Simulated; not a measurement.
## Si started on a N site in β-Si3N4, 42 atoms, charge −1 (first site at 0.700, 0.670, 0.417 in fractions of the cell)

All numbers come from an electronic-structure code (PAW, plane waves, no spin–orbit coupling) at the single k point (¼, ¼, ¼) without its symmetry partners. The atoms were relaxed with PBEsol in a fixed cell; other functionals are single points on those atoms unless said otherwise. The valence top and gap of the host come from its small cell on a dense mesh, with the band extrema sought between the mesh points, lined up by the mean potential, PBEsol gap 4.19 eV, HSE06 gap 5.76 eV. The charge correction uses an assumed dielectric constant of 8.

Cell: a = 7.625 Å, b = 7.625 Å, c = 8.731 Å, α = 90.00°, β = 90.00°, γ = 120.00°.

Nearest atoms after relaxation, from the placed atom (for vacancies from the middle of the vacant sites): Si at 2.09 Å, Si at 2.09 Å, Si at 2.10 Å, Si at 2.37 Å, N at 2.58 Å, N at 2.83 Å, N at 2.84 Å, N at 2.90 Å.

Chemical potentials μ are those of reference phases of the elements at zero temperature by the same functional (the usual solids, diamond for C, grey Sn, and the molecules H2, N2, O2, F2, Cl2, Br2 and S8).

| functional | E(defect) − E(host) − Σ nμ + q·E_VBM (eV) | monopole (eV) | alignment (eV) | formation energy at E_F = VBM (eV) | moment (μB) | wall time, shared host |
| --- | --- | --- | --- | --- | --- | --- |
| PBEsol | 10.33 | 0.33 | -0.05 | 10.61 | 0 (no spin) | 17 s on 7 threads of Neoverse-V2 (relaxation) |
| HSE06 | 11.60 | 0.33 | -0.04 | 11.89 | 0 (no spin) | 34 s on 7 threads of Neoverse-V2 |

HSE06 one-electron levels near the gap (the ten most localised at most), from the host's valence top, not corrected for the charge's images:

```
level (eV)  spin  filling  atoms sharing it  element of the atom with most weight
      0.53  both     2.00               9.3                                    Si
      0.81  both     2.00               9.4                                    Si
      1.82  both     2.00               6.3                                    Si
      5.97  both     0.00              25.0                                spread
```

All elements are taken at their own reference at once; growth conditions shift these energies, within the limits that competing phases set.

One k point and a cell of this size can leave errors of several tenths of an eV in such numbers.
